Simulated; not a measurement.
A single layer of BSbH$_{2}$ after relaxation (a trial structure of the chair type):

```
CELL_PARAMETERS angstrom
3.73163 0.00000 0.00000
-1.86582 3.23169 0.00000
0.00000 0.00000 32.00000
ATOMIC_POSITIONS crystal
B 0.33333 0.66667 0.50961
Sb 0.66667 0.33333 0.48974
H 0.33333 0.66667 0.54733
H 0.66667 0.33333 0.43612
```

Level of theory: DFT PBE+D3(BJ), scalar-relativistic, plane waves, PAW. Plane waves to 420 eV, a k mesh through Γ of 9×9×1 on the computed 4-atom cell and Gaussian smearing (0.02 eV); no spin polarisation. No periodic images along c.

Task: Give the band gap on the sampled k points.

Result: 2.68 eV.

Task: Estimate the least direct gap.

Result: 2.68 eV (the gap is direct).

Task: Estimate the ionisation potential from the Kohn-Sham band edge.

Result: 4.96 eV (top face), 4.63 eV (bottom face).

Task: Give the electron affinity from the Kohn-Sham band edge.

Result: 2.28 eV (top face), 1.95 eV (bottom face).

Task: Give the Bader charges (e).

Result: B1 0.21, Sb2 0.66, H3 -0.57, H4 -0.31.

Spin-orbit coupling is left out, which matters for the bands of heavy elements.

Timing: the PBE+D3(BJ) single point behind this (4 atoms in its input) needed 2.2 min on one thread (processor not recorded). The program was a development build.
